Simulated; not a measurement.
The elements of this relaxed trial crystal are hidden behind letters.

```
lattice vectors (Å)
   3.1341    0.0000    0.0000
   0.0000    3.1341    0.0000
   0.0000    0.0000   13.3802
fractional positions
X 0.5000 0.5000 0.0000
Z 0.0000 0.0000 0.8313
Z 0.0000 0.0000 0.1687
Z 0.5000 0.5000 0.3335
Z 0.0000 0.0000 0.5000
Z 0.5000 0.5000 0.6665
Q 0.5000 0.0000 0.9188
Q 0.0000 0.5000 0.0812
Q 0.5000 0.0000 0.2479
Q 0.0000 0.5000 0.4182
Q 0.5000 0.0000 0.5818
Q 0.0000 0.5000 0.7521
```

Level of theory: DFT PBE, scalar-relativistic, plane waves, PAW. Plane waves to 420 eV, a 12×12×4 mesh through Γ for the 12-atom cell and 0.10 eV Gaussian smearing; collinear spin.

```
Space group                                 : P-4m2 (No. 115)
Conventional cell                           : a = 3.134 Å, c = 13.380 Å
Volume per atom                             : 10.95 Å³
Density                                     : 4.62 g/cm³
Energy over the elements                    : −0.86 eV/atom
Gap on the 12×12×4 mesh of the 12-atom cell : 0 eV (a metal)
Net moment per atom                         : 0.32 μB
```

Energies are uncorrected and count from the elements' standard states at the same level.

Question: X is a p-block element of period 3, Z is a d-block element of period 4 and Q is a p-block element of period 2. Which elements are they?

Answer: X = Al, Z = V, Q = N, so the formula is AlV5N6. Density times volume gives a mean mass of 4.62 × 10.95/1.6605 = 30.5 u per atom, and this set has 30.5 u. Al is surrounded by 4 N at 1.91 Å; around V on a site of symmetry 2mm lie 4 N at 1.89–1.96 Å; N on its first site is surrounded by 2 Al at 1.91 Å and 2 V at 1.96 Å; 4 more sites not described. Other sets within the hints have nearly the same mass, so mass alone doesn't settle it; this one was computed.

The magnetic state reached may not be the lowest. A structure relaxed within its symmetry needn't be a true minimum.

Wall times with 12 atoms in the input, where recorded: PBE single point, 51 s; PBE cell relaxation (2 runs), 4.9 to 13 min each. They ran on 4 threads of Intel Xeon at 2.5 GHz (Skylake/Cascade Lake). Launch command: `dft run input.yaml --threads 4 --pin off --max-ram 8192MiB --backend cpu --events-out ev --progress --plain --runs-dir out`. Each time covers all that its run computed. The hosts were shared with other jobs. The program was a development build.
